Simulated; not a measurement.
The elements of this relaxed trial crystal are hidden behind letters.

```
lattice vectors (Å)
   2.5656   -4.3863    0.0000
   2.5656    4.3863    0.0000
   0.0000    0.0000    8.9312
fractional positions
X 0.5000 0.5000 0.0000
Z 0.0000 0.5000 0.7490
Z 0.5000 0.0000 0.2510
Z 0.0000 0.0000 0.5000
Q 0.1633 0.3294 0.2558
Q 0.6706 0.8367 0.7442
Q 0.3306 0.6694 0.5000
Q 0.8338 0.1662 0.0000
Q 0.6694 0.3306 0.5000
Q 0.1662 0.8338 0.0000
Q 0.8367 0.6706 0.2558
Q 0.3294 0.1633 0.7442
```

All numbers below come from DFT PBE, scalar-relativistic, plane waves, PAW. Settings of the last relaxation (12-atom cell): 420 eV, 8×8×4 k points, Gaussian smearing of 0.10 eV, no spin polarisation.

```
Space group                               : C222 (No. 21)
Conventional cell                         : a = 5.131 Å, b = 8.773 Å, c = 8.931 Å
Volume per atom                           : 16.75 Å³
Density                                   : 6.74 g/cm³
Energy over the elements                  : −0.44 eV/atom
Gap on the 8×8×4 mesh of the 12-atom cell : 0 eV (a metal)
```

Energies are uncorrected and count from the elements' standard states at the same level.

Task: X is a d-block element of period 5, Z is a d-block element of period 4 and Q is a p-block element of period 4. Which elements are they?

Result: X = Zr, Z = Ti, Q = Ge, so the formula is ZrTi3Ge8. Density times volume gives a mean mass of 6.74 × 16.75/1.6605 = 68.0 u per atom, and this set has 68.0 u. Zr has 4 Ge at 2.73 Å, 6 Ge at 2.93–2.95 Å and 4 Ti at 3.39 Å; Ti on a site of symmetry 2 has 4 Ge at 2.66–2.69 Å, 6 Ge at 2.92–2.97 Å, 2 Ti at 3.38 Å and 2 Zr at 3.39 Å; Ge on a site of symmetry 1 has 1 Ti at 2.62 Å, 2 Ge at 2.65–2.71 Å, 1 Zr at 2.73 Å, 3 Ge at 2.92–2.98 Å, 3 Ti at 2.92–2.97 Å and 4 Ge at 3.33–3.43 Å; 3 more sites not described. Other sets within the hints have nearly the same mass, so mass alone doesn't settle it; this one was computed.

Symmetry constrained the relaxation, so the result can be a saddle point.

Wall-clock times with 12 atoms in the input, where recorded: PBE single point (2 runs), 9.2 to 43 s each; PBE cell relaxation, 2.2 min. They ran on 4 threads of Arm Neoverse N1. Launch command: `dft run input.yaml --threads 4 --pin off --max-ram 8192MiB --backend cpu --events-out ev --progress --plain --runs-dir out`. Each time covers all that its run computed. The hosts were shared, and the program was a development build.
